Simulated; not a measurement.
# Trial structures of TaAl₂N₃: starts and ends

These are results of DFT PBE, scalar-relativistic, plane waves, PAW, not measurements. Settings: cutoff 420 eV, Γ-centred meshes spaced at most about 0.3 Å⁻¹, and about 0.25 Å⁻¹ or finer for metals (2π included), Gaussian smearing. No spin polarisation in the final relaxations.

Each guess was relaxed in cell and atoms at zero pressure, within the symmetry of its start. Temperature and zero-point effects are left out. Coordination counts N atoms around Al and Ta (those within 1.25 times the shortest such distance or 1.15 times the sum of covalent radii). For orderings, «n of Z unlike» gives the unlike atoms among the Z nearest shared sites at the start, averaged over those sites.

| guess | made from | start group | V start (Å³/atom) | end group | V end (Å³/atom) | coordination at the end | gap on mesh (eV) | E over the lowest end (meV/atom) |
| --- | --- | --- | --- | --- | --- | --- | --- | --- |
| 1 | Ta/Al on tungsten carbide sites, 1.3 of 8 unlike | P-6m2 | 13.1 | ? | ? | ? | ? | ? |
| 2 | Ta/Al on tungsten carbide sites, 4.0 of 8 unlike | P-62m | 13.1 | P-62m | 9.9 | Ta 6, Al 6 | 0 | 475 |
| 3 | Ta/Al on rock salt sites, 5.3 of 12 unlike | I4/mmm | 13.1 | I4/mmm | 9.5 | Ta 6, Al 6 | 0 | 196 |
| 4 | Ta/Al on rock salt sites, 4.0 of 12 unlike | P-3m1 | 13.1 | P-3m1 | 9.2 | Ta 6, Al 6 | 0 | 0 |
| 5 | Ta/Al on nickel arsenide sites, 1.3 of 2 unlike | P6_3/mmc | 13.1 | P6_3/mmc | 9.4 | Ta 6, Al 6 | 0 | 103 |
| 6 | Ta/Al ordered on a cell of TaN | P-62m | 13.1 | P-62m | 10.5 | Ta 3, Al 6 | 0 | 493 |

Guess 1 as it starts:

```xyz
6
Lattice="3.1390 0.0000 0.0000 -1.5695 2.7184 0.0000 0.0000 0.0000 9.2407" Properties=species:S:1:pos:R:3 pbc="T T T"
Ta    0.0000    1.8123    0.0000
Al    0.0000    1.8123    3.0802
Al    0.0000    1.8123    6.1604
N     0.0000    0.0000    7.7006
N     0.0000    0.0000    1.5401
N     0.0000    0.0000    4.6203
```

Question: Fill in the missing row: what does this guess relax into, and where does it rank?

Answer: It ends in Ta and Al ordered on tungsten carbide sites, space group P-6m2 (No. 187), with a = 2.892 Å, c = 8.064 Å, 9.7 Å³/atom and a gap of 0.33 eV; its coordination is Ta 6, Al 6. It lies 0.31 eV/atom over the lowest end, above guess 3 and below guess 2. Counting N atoms around Al and Ta, this end and the lowest (guess 4) both have Ta 6, Al 6.

```
Ta Al N
1.0
     2.89225    0.00000    0.00000
    -1.44613    2.50476    0.00000
     0.00000    0.00000    8.06407
Ta Al N
1 2 3
Direct
  0.33333 0.66667 0.00000
  0.33333 0.66667 0.33948
  0.33333 0.66667 0.66052
  0.00000 0.00000 0.81939
  0.00000 0.00000 0.18061
  0.00000 0.00000 0.50000
```

The zero of energy is the elements' standard structures at the same level (N₂ as a molecule); no fitted shifts are applied.

Question: Is the lowest end bound against the elements?

Answer: Yes: its formation energy is −1.06 eV/atom. A negative formation energy is needed for stability but isn't enough: competing phases decide.

These runs have no spin–orbit coupling, which can matter for Ta. Kohn–Sham gaps at this level usually fall short of measured ones. Cells relaxed within their symmetry can be saddle points. A lower structure may well exist outside this small set. Some structure types and database cells were kept out of the candidates from the start, so a known form may be missing.

Cost: 6 of the runs behind this (PBE cell relaxation; inputs of 6 to 12 atoms) took 46 s to 2.6 min of wall time each (median 2.1 min), on one thread of Arm Neoverse V1. Launch command: `dft run input.yaml --threads 1 --pin off --max-ram 2560MiB --backend cpu --events-out ev --progress --plain --runs-dir out`. The hosts were shared, so the times are rough. The program was a development build.
